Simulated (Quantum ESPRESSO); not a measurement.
**TePt under changes of volume**

One of the cells (23.715 Å³/atom); the others are scaled copies at fixed shape and fractional positions:

```
Te Pt
1.0
     0.00000    2.87303    2.87303
     2.87303    0.00000    2.87303
     2.87303    2.87303    0.00000
Te Pt
1 1
Direct
  0.75000 0.75000 0.75000
  0.00000 0.00000 0.00000
```

The cell was built by a generator and needn't be a form met in nature.

| Property | Result |
| --- | --- |
| Program | Quantum ESPRESSO 7.5 |
| Functional | PBE |
| Dispersion | D2 |
| Potentials or basis | GBRV 1.5 PBEsol |
| Cutoff | 612 eV |
| Density cutoff | 4898 eV |
| k mesh | 8 × 8 × 8 |
| Occupations | fermi-dirac, width 0.1 eV |
| Spin | no spin polarisation |

```csv
volume (Å³/atom),energy over the lowest point (meV/atom),pressure (GPa)
22.292,200.30,22.9
22.766,139.17,18.3
23.241,90.99,14.2
23.715,?,?
24.189,27.63,7.4
24.663,9.89,4.5
25.138,0.00,2.0
```

Problem. What does the run at 23.715 Å³/atom give?

Solution. Energy over the lowest point 54.24 meV/atom; pressure 10.5 GPa.

Worked out: A Birch-Murnaghan fit of order 3 (a polynomial in V^(-2/3)) to the other rows has its minimum at 25.59 Å³/atom, just outside them, with B0 = V·E''(V) = 112 GPa and B' = 5.8. It gives 54.26 meV/atom at 23.715 Å³/atom, against the run's 54.24, and -dE/dV = 10.6 GPa, against 10.5.

Energies are extrapolated to zero smearing.

Caveats: the potentials were made for another functional, which shifts forces and pressure; pairwise dispersion overbinds metals, which lowers pressure and volume.

Cost: 7 timed runs behind this (PBE+D2 single point; inputs of 2 atoms) took 16 to 21 s of wall time each (median 18 s), on one thread of Intel Xeon Platinum 8375C (Ice Lake). Launch command: `OMP_NUM_THREADS=1 pw.x -in pw.in > pw.out`. The hosts were shared with other jobs, which can slow a run.
